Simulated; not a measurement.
**WSe2: relaxation**

The task: find the equilibrium structure of WSe2.

Computed with an electronic-structure code (DFT PBE+D3(BJ), scalar-relativistic, plane waves, PAW, unless a step's input says otherwise).

## 1. The structure to begin with

The structure is hexagonal, space group P-6m2 (No. 187). The conventional cell has a = 3.637 Å, b = 3.637 Å, c = 32.000 Å, α = 90.00°, β = 90.00°, γ = 120.00°. W (site symmetry -6m2) has 6 Se at 2.71 Å as nearest neighbours. Se (site symmetry 3m) has 3 W at 2.71 Å as nearest neighbours.

Structure file:

```xyz
3
Lattice="3.6365 0.0000 0.0000 -1.8183 3.1493 0.0000 0.0000 0.0000 32.0000" Properties=species:S:1:pos:R:3 pbc="T T T"
W     0.0000    0.0000   16.0000
Se    0.0000    2.0995   17.7070
Se    0.0000    2.0995   14.2930
```

## 2. A first look at the start

The input, input.yaml:

```yaml
crystal:
  lattice:
    - [3.63650672, 0.0, 0.0]
    - [-1.81825336, 3.1493072006, 0.0]
    - [0.0, 0.0, 32.0]
  atoms:
    - { symbol: W, position: [0.0, 0.0, 0.5] }
    - { symbol: Se, position: [0.3333333333, 0.6666666667, 0.5533442462] }
    - { symbol: Se, position: [0.3333333333, 0.6666666667, 0.4466557538] }
  periodic: [true, true, false]
basis:
  ecutwfc: 420
kpoints:
  mp_grid: { grid: [6, 6, 1] }
hamiltonian:
  xc: pbe
  dispersion: d3bj
scf:
  occupations: { method: gaussian, width: 0.1 }
output:
  forces: true
  stress: true
  eigenvalues: true
```

Run with:

```
dft run input.yaml --threads 1 --pin off --max-ram 3072MiB --backend cpu --events-out ev --progress --plain --runs-dir out
```

Standard output, shortened:

```text
[...]
SCF converged after 7 iterations
Free energy (F): -21324.591422 eV
[...]
E sigma→0 (E₀):  -21324.591422 eV
Fermi energy:    -4.807624 eV
[...]
--- Forces (eV/Å), atoms counted from 1 ---
  atom   1  W      0.00000000     0.00000000     0.00000000
  atom   2  Se     0.00000000    -0.00000000    -1.81902482
  atom   3  Se     0.00000000    -0.00000000     1.81902482
[...]
--- 2D stress c σ (N/m, compression-positive) ---
      -12.863666       0.000000       0.000000
       -0.000000     -12.863666       0.000000
        0.000000       0.000000       0.000000
  P = ½ c Tr σ = -12.8637 N/m
--- Band table (eV; the first three rows and the last of 7) ---
[...]
```

Wall time 6.5 s (1 thread of Intel Xeon Platinum 8259CL at 2.50GHz (Skylake/Cascade Lake), shared host); peak memory 0.52 GiB.

Read-out: largest force 1.82 eV/Å, gap on this mesh 0.78 eV. With stress or forces this large, a rough relaxation on a coarse mesh goes ahead of the careful one.

## 3. Rough relaxation on the coarse mesh

Edit input.yaml of step 2 so:

```diff
@@ -23 +23,6 @@
   eigenvalues: true
+relax:
+  adjacent_minimum: "off"
+  f_tol: 0.05
+  max_steps: 80
+  cell: { stress_2d_tol: 0.02 }
```

Run with:

```
dft run input.yaml --threads 1 --pin off --max-ram 3072MiB --backend cpu --events-out ev --progress --plain --runs-dir out
```

Standard output:

```text
Warning: RAYON_NUM_THREADS=1 ignored (pool sized by the plan → 1); use --threads N
Engine: dft, x86_64-unknown-linux-gnu
Pseudopotentials: kind: paw
Pseudopotential: W, paw, valence charge 14, recommended cutoff 420 eV (normal), W.paw
Pseudopotential: Se, paw, valence charge 16, recommended cutoff 420 eV (normal), Se.paw
Functional definition: PBE
  parameter kappa = 0.804
  parameter beta = 0.06672455060314922
  exchange = pbe_x(kappa = kappa, mu = beta*pi^2/3)
  correlation = pbe_c(beta = beta)
Crystal: 3 atoms, lattice volume = 366.479 Å³
Basis set: ecut = 420 eV, 7043 PW (Γ), exchange–correlation on 50×50×432 points (8 copies of the dense FFT grid, shifted against one another)
Bands: 28, of which v1, the nominal top of the filled ones, is band 23 counted from 1 (22 counted from 0)
Symmetry: 12 space group operations
Space group: P-6m2 (ITA 187), of the structure as read, at distance tolerance 7.2e-5 Å
k-points: 7 of 36 (time reversal used)
Non-local potential: W, projectors of the file, l = 0: 3, l = 1: 2, l = 2: 2, l = 3: 1
Non-local potential: Se, projectors of the file, l = 0: 2, l = 1: 2, l = 2: 3, l = 3: 1
PAW form: soft (Blöchl's): semilocal exchange-correlation on the pseudo side does not see the compensation charge
PAW one-centre angular grid: W, 590 points (default); XC on 64 Gauss nodes
PAW one-centre angular grid: Se, 590 points (default); XC on 64 Gauss nodes
Initial density: superposition of atomic densities (neutral atoms: chi_scale 0, normalization atom), corrected by the library's trained network
Initial wavefunctions: pseudopotential atomic-orbital guess
Functional: x = pbe(κ = 0.804, μ = 0.2195149727645171), c = pbe(β = 0.06672455060314922)
SCF iter   1: F=—  HF=-21324.589416 eV  |F-HF|=—  |Δ(HF+E_count)|=         —  Δρ=2.07e-3  dr2=1.84e-2  ethr=1.77e-3  ⟨swp⟩=10.7  Hψ=1091  notcnv=0
preconditioner: auto → Resta (q_TF=auto, 1.931 Å⁻¹)  ε∞=2.2  [insulator: Δε(μ)=0.768 eV  Ē_g=7.520 eV  σ=0.100 eV  W_gap=1.00  n_scr=18 (ndim 8)  ℏωp=8.2 eV  f_vac=0.779  D(μ)=0.00/eV (n_scr^D=0)  ε∞_Penn≈2.2  vacuum switching on, ρ_ref=4.1e-3 e/Å³]
SCF iter   2: F=—  HF=-21324.591996 eV  |F-HF|=—  |Δ(HF+E_count)|=   2.58e-3  Δρ=1.70e-3  dr2=2.58e-2  ethr=4.00e-5  ⟨swp⟩=3.6  Hψ=437  notcnv=0  defer=6
SCF iter   3: F=—  HF=-21324.589942 eV  |F-HF|=—  |Δ(HF+E_count)|=   2.05e-3  Δρ=7.72e-4  dr2=1.42e-3  ethr=4.00e-5  ⟨swp⟩=2.0  Hψ=234  notcnv=0  defer=6
SCF iter   4: F=—  HF=-21324.591301 eV  |F-HF|=—  |Δ(HF+E_count)|=   1.36e-3  Δρ=1.28e-4  dr2=7.81e-5  ethr=3.08e-6  ⟨swp⟩=3.1  Hψ=326  notcnv=0  defer=6
SCF iter   5: F=—  HF=-21324.591421 eV  |F-HF|=—  |Δ(HF+E_count)|=   1.19e-4  Δρ=4.77e-5  dr2=6.69e-6  ethr=1.70e-7  ⟨swp⟩=2.4  Hψ=365  notcnv=0  defer=6
SCF iter   6: F=—  HF=-21324.591422 eV  |F-HF|=—  |Δ(HF+E_count)|=   1.20e-6  Δρ=1.81e-5  dr2=1.31e-6  ethr=1.46e-8  ⟨swp⟩=3.0  Hψ=387  notcnv=0  defer=6
SCF iter   7: F=-21324.591422 eV  HF=-21324.591422 eV  |F-HF|=7.90e-8  |Δ(HF+E_count)|=   3.39e-7  Δρ=4.82e-6  dr2=6.30e-8  ethr=2.17e-10  ⟨swp⟩=13.3  Hψ=1287  notcnv=0
WARN: dispersion: an atom stands within reach of a switch of its C6 between two reference coordination numbers of its element: through that C6 alone, e_disp changes by 0.025 eV or more while the distances to its neighbours run over a stretch of 0.05 Å that contains this geometry (sites counted from 0 in the run's list of atoms or, in a supercell that it derives, in that cell's: here a list of 3) — site 0 (W): coordination number 6.574 (about 6.24 to 6.91 with every neighbour 0.05 Å farther or nearer), switch near 6.422 between the references 10.915 (weight 1.00) and 1.929 (weight 0.00), e_disp changing by some 0.10 eV. This is how the published method behaves, and the energy and the forces stay consistent. Where you compare this geometry's total energy with another's, compare their components.e_disp too, and, where the geometries are yours to choose, keep both on one side of the switch, which a site's coordination number tells: a relaxation that ends in reach of it can search the other side under relax.adjacent_minimum: search, except where no move that the cell, the constraints and the symmetry allow carries the atom there
SCF 1 converged in 7 iterations: F = -21324.591422 eV  dr2 = 6.30e-8
relax step   1: F+E_penalty+E_count = -21324.59142166 eV  Δ(F+E_penalty+E_count) = +0.000e0 eV  max|allowed force component| = 1.819e0 eV/Å  Δτ_max = 0.0000 Å  P = -12.864 N/m  Ω = 366.479 Å³  fix = [c, alpha, beta]  reactions: c -0.000 N/m  (7 SCF iters, dr2 threshold 1.00e-7 eV, accepted)
Crystal: 3 atoms, lattice volume = 349.088 Å³
Basis set: ecut = 420 eV, 6773 PW (Γ), exchange–correlation on 50×50×432 points (8 copies of the dense FFT grid, shifted against one another)
Initial density: handed on by an earlier stage of this run
Initial wavefunctions: those handed on with the density
iter 1 solved again at ethr=5.42e-4 eV; its pass at ethr=3.10e-3 eV (dr2=2.49e-1 eV) is discarded
SCF iter   1: F=—  HF=-21325.096571 eV  |F-HF|=—  |Δ(HF+E_count)|=         —  Δρ=6.60e-3  dr2=2.50e-1  ethr=5.42e-4  ⟨swp⟩=2.0  Hψ=1303  notcnv=0
preconditioner: auto → LDOS  [insulator: Δε(μ)=0.504 eV  Ē_g=8.398 eV  σ=0.100 eV  W_gap=0.62  n_scr=18 (ndim 8)  ℏωp=8.4 eV  f_vac=0.790  D(μ)=0.85/eV (n_scr^D=6)  ε∞_Penn≈2.0  β→1.0]
SCF iter   2: F=—  HF=-21325.152820 eV  |F-HF|=—  |Δ(HF+E_count)|=   5.62e-2  Δρ=8.17e-3  dr2=6.37e-1  ethr=5.42e-4  ⟨swp⟩=3.9  Hψ=412  notcnv=0  recentre
SCF iter   3: F=—  HF=-21325.062467 eV  |F-HF|=—  |Δ(HF+E_count)|=   9.04e-2  Δρ=2.69e-3  dr2=6.39e-2  ethr=5.42e-4  ⟨swp⟩=3.6  Hψ=425  notcnv=0  defer=6
SCF iter   4: F=—  HF=-21325.053062 eV  |F-HF|=—  |Δ(HF+E_count)|=   9.40e-3  Δρ=3.67e-4  dr2=3.65e-4  ethr=1.39e-4  ⟨swp⟩=2.9  Hψ=297  notcnv=0  defer=6
SCF iter   5: F=—  HF=-21325.052986 eV  |F-HF|=—  |Δ(HF+E_count)|=   7.61e-5  Δρ=1.28e-4  dr2=1.54e-4  ethr=7.94e-7  ⟨swp⟩=4.0  Hψ=405  notcnv=0  defer=6
SCF iter   6: F=—  HF=-21325.053079 eV  |F-HF|=—  |Δ(HF+E_count)|=   9.27e-5  Δρ=5.05e-5  dr2=1.99e-5  ethr=3.36e-7  ⟨swp⟩=2.0  Hψ=228  notcnv=0  defer=6
iter 7 did not close the SCF: its close was put off until two iterations running show no level that it waits for move by more than its bar (scf_convergence_deferred on its scf_iter line)
SCF iter   7: F=-21325.053090 eV  HF=-21325.053087 eV  |F-HF|=2.16e-6  |Δ(HF+E_count)|=   8.67e-6  Δρ=1.06e-5  dr2=2.02e-7  ethr=6.52e-10  ⟨swp⟩=17.1  Hψ=1472  notcnv=0
iter 8 did not close the SCF: its close was put off until two iterations running show no level that it waits for move by more than its bar (scf_convergence_deferred on its scf_iter line)
SCF iter   8: F=-21325.053090 eV  HF=-21325.053089 eV  |F-HF|=1.60e-7  |Δ(HF+E_count)|=   2.06e-6  Δρ=2.17e-6  dr2=9.26e-9  ethr=4.38e-10  ⟨swp⟩=7.1  Hψ=801  notcnv=0
SCF iter   9: F=-21325.053090 eV  HF=-21325.053090 eV  |F-HF|=1.41e-8  |Δ(HF+E_count)|=   1.48e-7  Δρ=3.56e-7  dr2=3.53e-10  ethr=2.01e-11  ⟨swp⟩=3.9  Hψ=764  notcnv=0
SCF 2 converged in 9 iterations: F = -21325.053090 eV  dr2 = 3.53e-10
relax step   2: F+E_penalty+E_count = -21325.05308957 eV  Δ(F+E_penalty+E_count) = -4.617e-1 eV  max|allowed force component| = 1.511e0 eV/Å  Δτ_max = 0.1951 Å  P = -6.194 N/m  Ω = 349.088 Å³  energy of the carried Pulay correction = +4.067e-4 eV  fix = [c, alpha, beta]  reactions: c -0.000 N/m  (9 SCF iters, dr2 threshold 3.00e-7 eV, accepted)
Crystal: 3 atoms, lattice volume = 315.082 Å³
Basis set: ecut = 420 eV, 6215 PW (Γ), exchange–correlation on 50×50×432 points (8 copies of the dense FFT grid, shifted against one another)
iter 1 solved again at ethr=1.85e-4 eV; its pass at ethr=3.10e-3 eV (dr2=8.52e-2 eV) is discarded
SCF iter   1: F=—  HF=-21325.619656 eV  |F-HF|=—  |Δ(HF+E_count)|=         —  Δρ=3.74e-3  dr2=8.67e-2  ethr=1.85e-4  ⟨swp⟩=2.1  Hψ=1490  notcnv=0
preconditioner: auto → Resta (q_TF=auto, 1.980 Å⁻¹)  ε∞=2.0  [insulator: Δε(μ)=1.344 eV  Ē_g=8.667 eV  σ=0.100 eV  W_gap=1.00  n_scr=20 (ndim 8)  ℏωp=8.9 eV  f_vac=0.778  D(μ)=0.00/eV (n_scr^D=0)  ε∞_Penn≈2.0  vacuum switching on, ρ_ref=5.4e-3 e/Å³]
SCF iter   2: F=—  HF=-21325.604930 eV  |F-HF|=—  |Δ(HF+E_count)|=   1.47e-2  Δρ=2.61e-3  dr2=3.08e-2  ethr=1.85e-4  ⟨swp⟩=3.1  Hψ=335  notcnv=0
SCF iter   3: F=—  HF=-21325.603473 eV  |F-HF|=—  |Δ(HF+E_count)|=   1.46e-3  Δρ=1.43e-3  dr2=1.72e-2  ethr=6.69e-5  ⟨swp⟩=3.0  Hψ=317  notcnv=0
SCF iter   4: F=—  HF=-21325.601320 eV  |F-HF|=—  |Δ(HF+E_count)|=   2.15e-3  Δρ=5.12e-4  dr2=6.65e-4  ethr=3.73e-5  ⟨swp⟩=2.1  Hψ=309  notcnv=0  defer=1
SCF iter   5: F=—  HF=-21325.601335 eV  |F-HF|=—  |Δ(HF+E_count)|=   1.50e-5  Δρ=5.71e-5  dr2=1.52e-5  ethr=1.45e-6  ⟨swp⟩=3.3  Hψ=369  notcnv=0  defer=1
SCF iter   6: F=—  HF=-21325.601391 eV  |F-HF|=—  |Δ(HF+E_count)|=   5.65e-5  Δρ=2.62e-5  dr2=1.51e-6  ethr=3.30e-8  ⟨swp⟩=3.3  Hψ=401  notcnv=0  defer=1
iter 7 did not close the SCF: its close was put off until two iterations running show no level that it waits for move by more than its bar (scf_convergence_deferred on its scf_iter line)
SCF iter   7: F=-21325.601391 eV  HF=-21325.601391 eV  |F-HF|=4.15e-8  |Δ(HF+E_count)|=   2.10e-7  Δρ=5.24e-6  dr2=8.62e-8  ethr=6.52e-10  ⟨swp⟩=16.4  Hψ=1243  notcnv=0
iter 8 did not close the SCF: its close was put off until two iterations running show no level that it waits for move by more than its bar (scf_convergence_deferred on its scf_iter line)
SCF iter   8: F=-21325.601391 eV  HF=-21325.601391 eV  |F-HF|=1.04e-8  |Δ(HF+E_count)|=   5.73e-8  Δρ=1.50e-6  dr2=4.18e-9  ethr=1.87e-10  ⟨swp⟩=4.4  Hψ=795  notcnv=0
SCF iter   9: F=-21325.601391 eV  HF=-21325.601391 eV  |F-HF|=7.13e-10  |Δ(HF+E_count)|=   1.06e-8  Δρ=2.08e-7  dr2=8.12e-11  ethr=9.08e-12  ⟨swp⟩=3.0  Hψ=692  notcnv=0
SCF 3 converged in 9 iterations: F = -21325.601391 eV  dr2 = 8.12e-11
relax step   3: F+E_penalty+E_count = -21325.60139130 eV  Δ(F+E_penalty+E_count) = -5.483e-1 eV  max|allowed force component| = 1.187e-1 eV/Å  Δτ_max = 0.1348 Å  P = -3.285 N/m  Ω = 315.082 Å³  energy of the carried Pulay correction = +1.262e-3 eV  fix = [c, alpha, beta]  reactions: c -0.000 N/m  (9 SCF iters, dr2 threshold 3.00e-7 eV, accepted)
[... 16 lines left out ...]
relax step   4: F+E_penalty+E_count = -21325.65030198 eV  Δ(F+E_penalty+E_count) = -4.891e-2 eV  max|allowed force component| = 1.868e-1 eV/Å  Δτ_max = 0.0386 Å  P = +1.805 N/m  Ω = 293.780 Å³  energy of the carried Pulay correction = +1.843e-3 eV  fix = [c, alpha, beta]  reactions: c +0.000 N/m  (9 SCF iters, dr2 threshold 3.00e-7 eV, accepted)
[... 11 lines left out ...]
relax step   5: F+E_penalty+E_count = -21325.65925251 eV  Δ(F+E_penalty+E_count) = -8.951e-3 eV  max|allowed force component| = 2.545e-2 eV/Å  Δτ_max = 0.0002 Å  P = -0.172 N/m  Ω = 299.645 Å³  energy of the carried Pulay correction = +1.680e-3 eV  fix = [c, alpha, beta]  reactions: c -0.000 N/m  (6 SCF iters, dr2 threshold 3.00e-7 eV, accepted)
[... 9 lines left out ...]
relax step   6: F+E_penalty+E_count = -21325.65935697 eV  Δ(F+E_penalty+E_count) = -1.045e-4 eV  max|allowed force component| = 4.834e-3 eV/Å  Δτ_max = 0.0008 Å  P = +0.006 N/m  Ω = 299.181 Å³  energy of the carried Pulay correction = +1.692e-3 eV  fix = [c, alpha, beta]  reactions: c +0.000 N/m  (5 SCF iters, dr2 threshold 4.12e-8 eV, accepted)
Basis set: ecut = 420 eV, 5951 PW (Γ), exchange–correlation on 48×48×432 points (8 copies of the dense FFT grid, shifted against one another)
Initial wavefunctions: pseudopotential atomic-orbital guess (no wavefunctions were taken with the density)
iter 1 solved again at ethr=9.67e-8 eV; its pass at ethr=3.10e-3 eV (dr2=4.45e-5 eV) is discarded
SCF iter   1: F=—  HF=-21325.657838 eV  |F-HF|=—  |Δ(HF+E_count)|=         —  Δρ=1.07e-4  dr2=4.51e-6  ethr=9.67e-8  ⟨swp⟩=7.0  Hψ=2152  notcnv=0
preconditioner: auto → Resta (q_TF=auto, 1.997 Å⁻¹)  ε∞=2.1  [insulator: Δε(μ)=1.653 eV  Ē_g=8.801 eV  σ=0.100 eV  W_gap=1.00  n_scr=20 (ndim 8)  ℏωp=9.1 eV  f_vac=0.777  D(μ)=0.00/eV (n_scr^D=0)  ε∞_Penn≈2.1  vacuum switching on, ρ_ref=5.6e-3 e/Å³]
SCF iter   2: F=—  HF=-21325.657842 eV  |F-HF|=—  |Δ(HF+E_count)|=   3.62e-6  Δρ=5.46e-5  dr2=1.32e-6  ethr=9.80e-9  ⟨swp⟩=2.3  Hψ=393  notcnv=0
SCF iter   3: F=—  HF=-21325.657843 eV  |F-HF|=—  |Δ(HF+E_count)|=   1.06e-6  Δρ=1.58e-5  dr2=1.12e-6  ethr=2.86e-9  ⟨swp⟩=3.0  Hψ=418  notcnv=0
SCF iter   4: F=—  HF=-21325.657843 eV  |F-HF|=—  |Δ(HF+E_count)|=   1.09e-7  Δρ=6.94e-6  dr2=1.69e-7  ethr=2.42e-9  ⟨swp⟩=3.1  Hψ=298  notcnv=0
SCF iter   5: F=—  HF=-21325.657843 eV  |F-HF|=—  |Δ(HF+E_count)|=   1.37e-9  Δρ=1.84e-6  dr2=2.89e-9  ethr=3.67e-10  ⟨swp⟩=3.0  Hψ=289  notcnv=0
SCF iter   6: F=—  HF=-21325.657843 eV  |F-HF|=—  |Δ(HF+E_count)|=   1.35e-9  Δρ=4.65e-7  dr2=1.44e-9  ethr=6.28e-12  ⟨swp⟩=3.7  Hψ=387  notcnv=0
SCF iter   7: F=—  HF=-21325.657843 eV  |F-HF|=—  |Δ(HF+E_count)|=  3.64e-11  Δρ=1.23e-7  dr2=1.65e-10  ethr=3.14e-12  ⟨swp⟩=2.3  Hψ=261  notcnv=0
SCF iter   8: F=—  HF=-21325.657843 eV  |F-HF|=—  |Δ(HF+E_count)|=  6.55e-11  Δρ=2.28e-8  dr2=3.59e-12  ethr=1.00e-12  ⟨swp⟩=2.1  Hψ=237  notcnv=0
SCF iter   9: F=-21325.657843 eV  HF=-21325.657843 eV  |F-HF|=2.55e-11  |Δ(HF+E_count)|=  5.09e-11  Δρ=6.99e-9  dr2=3.18e-13  ethr=1.00e-12  ⟨swp⟩=13.0  Hψ=1306  notcnv=0
SCF 7 converged in 9 iterations: F = -21325.657843 eV  dr2 = 3.18e-13
relax step   7: F+E_penalty+E_count = -21325.65784283 eV  Δ(F+E_penalty+E_count) = +1.514e-3 eV  max|allowed force component| = 5.381e-3 eV/Å  Δτ_max = 0.0000 Å  P = +0.002 N/m  Ω = 299.181 Å³  fix = [c, alpha, beta]  reactions: c +0.000 N/m  stress off target by 2.11e-3 N/m on what of the cell is left free  SCF on the basis re-selected at this cell (its energy is not comparable with the rows above)  (9 SCF iters)
basis re-selected at this cell: Δ(F+E_penalty+E_count) = +1.514e-3 eV, ΔP = -0.004 N/m vs the last step (what re-selecting the basis moved, of the pressure what is left beyond the Pulay correction that the steps carried, after the strain that the cell walked since its last selection, with what the two solves' SCF thresholds leave and, on support functions, any second-order correction that the steps lacked; it is no measure of the basis error at this ecutwfc). The dense FFT grid was sized anew with the basis: this SCF ran on 24×24×216 points, the steps before it on 25×25×216, so part of this shift can come from that change (see relax.cell in the input reference). This SCF's stress stands 2.11e-3 N/m from its target on what of the cell is left free (relax.cell.stress_2d_tol is 2.00e-2 N/m) and its largest allowed force component is 5.38e-3 eV/Å (relax.f_tol is 5.00e-2 eV/Å): within both
SCF converged after 9 iterations
Free energy (F): -21325.657843 eV
Harris-Foulkes:  -21325.657843 eV  (|F-HF|=2.55e-11)
Internal energy: -21325.657843 eV  (E = F + TS)
E sigma→0 (E₀):  -21325.657843 eV
Fermi energy:    -4.231653 eV
--- Per-component energies (eV) ---
  E_band       = -1655.361381
  E_kinetic    = 688.991714
  E_local      = -134077.966331  (includes V_loc(G=0)·N_el)
  E_nonlocal   = -1189.942588
  E_hartree    = 66523.900991
  E_xc         = -476.187426
  E_vxc        = -436.287221  (∫ρ·V_xc dr)
  E_paw        = -12385.553676  (= ΣΔE_a)
  E_vpaw       = 312.042256  (= ΣTr[D̂ρ^β])
  E_aug_tail   = -0.001251  (compensation charges beyond the density's cutoff)
  E_ewald      = 59592.112122
  E_disp       = -1.011398  (pairwise vdW)
  E_smearing   = -0.000000  (= −TS)
  E_closure    = -0.000000  (closes the sum)
  Σ components = -21325.657843   (vs F -21325.657843, Δ=0.00e0)
--- Forces (eV/Å), atoms counted from 1 ---
  atom   1  W      0.00000000     0.00000000     0.00000000
  atom   2  Se     0.00000000    -0.00000000     0.00538050
  atom   3  Se     0.00000000    -0.00000000    -0.00538050
  max |Σ_I F_I| component: 1.27e-17 eV/Å
--- 2D stress c σ (N/m, compression-positive) ---
        0.002108       0.000000       0.000000
       -0.000000       0.002108       0.000000
        0.000000       0.000000       0.000000
  P = ½ c Tr σ = 0.0021 N/m
--- Band table (eV; the first three rows and the last of 7) ---
  k-point 0: bands = ["-79.0158", "-52.5910", "-52.5910", "-52.5905", "-52.5905", "-52.5589", "-52.5589", "-52.5577", "-52.5577", "-52.5459", "-52.5439", "-43.3057", "-43.1642", "-43.1642", "-19.8657", "-18.6285", "-11.2974", "-7.3538", "-7.3538", "-7.3175", "-6.2242", "-6.2242", "-5.4815", "-2.0646", "-2.0646", "-1.9121", "-1.9121", "-0.7954"]
  k-point 1: bands = ["-79.0132", "-52.5909", "-52.5907", "-52.5899", "-52.5894", "-52.5591", "-52.5591", "-52.5584", "-52.5579", "-52.5454", "-52.5433", "-43.2935", "-43.2239", "-43.1781", "-19.4595", "-18.4210", "-10.7845", "-8.4376", "-8.0395", "-6.9687", "-6.8217", "-6.3928", "-5.6626", "-2.9761", "-2.5035", "-2.3537", "-1.4828", "-0.0201"]
  k-point 2: bands = ["-79.0079", "-52.5911", "-52.5905", "-52.5876", "-52.5872", "-52.5598", "-52.5595", "-52.5595", "-52.5581", "-52.5443", "-52.5422", "-43.3413", "-43.2689", "-43.2057", "-18.4830", "-17.9347", "-10.5236", "-9.4967", "-9.4391", "-7.6771", "-7.0665", "-6.3141", "-6.2217", "-2.9278", "-2.7301", "-1.8179", "-0.8202", "0.8913"]
  k-point 6: bands = ["-79.0040", "-52.5892", "-52.5880", "-52.5879", "-52.5878", "-52.5608", "-52.5600", "-52.5590", "-52.5588", "-52.5436", "-52.5414", "-43.3409", "-43.3149", "-43.2505", "-17.5500", "-17.4610", "-10.4575", "-10.3352", "-9.4394", "-8.7999", "-8.3877", "-7.4591", "-5.0549", "-3.3845", "-2.2788", "-1.5290", "-0.0561", "0.7043"]
--- Relaxed structure (6 steps of the walk, 6 accepted, 1 SCFs on fresh bases) ---
  F+E_penalty+E_count = -21325.65784283 eV   max|allowed force component| = 5.381e-3 eV/Å   (the final SCF, on the basis selected at the relaxed cell)
  cell:  # Å, volume = 299.1806 Å³
    - [3.285688421273615, 0.0, 0.0]
    - [-1.6428442106368075, 2.8454896417433373, 0.0]
    - [0.0, 0.0, 32.0]
  atoms:
    - { symbol: W, position: [0.0, -2.8783559898885975e-17, 0.5] }
    - { symbol: Se, position: [0.3333333333333333, 0.6666666666666666, 0.5526392633317174] }
    - { symbol: Se, position: [0.3333333333333333, 0.6666666666666666, 0.44736073666828247] }
```

It took 56 s on 1 thread of Intel Xeon Platinum 8259CL at 2.50GHz (Skylake/Cascade Lake), shared host; peak memory 0.58 GiB.

The steps of the relaxation:

```
step  E - E(step 1) (eV/cell)  largest force component (eV/Å)  pressure (GPa)  volume (Å³)
   1                   0.0000                          1.8190             n/a       366.48
   2                  -0.4617                          1.5106             n/a       349.09
   3                  -1.0100                          0.1187             n/a       315.08
   4                  -1.0589                          0.1868             n/a       293.78
   5                  -1.0678                          0.0255             n/a       299.64
   6                  -1.0679                          0.0048             n/a       299.18
   7                  -1.0664                          0.0054             n/a       299.18
```

Step 1 is the start. Step 7 repeats the geometry before it on a plane-wave basis chosen anew for that cell, so its energy need not be comparable with the rows above.

|  | before | after | change |
| --- | --- | --- | --- |
| a (Å) | 3.637 | 3.286 | -9.6 % |
| b (Å) | 3.637 | 3.286 | -9.6 % |
| shortest distance (Å) | 2.706 | 2.537 | -6.2 % |
| space group (0.01 Å) | P-6m2 | P-6m2 | same |

Forces and stress were held to the start's 12 operations: a distortion of lower symmetry was not tested.

(Continued in part 2 of 2.)
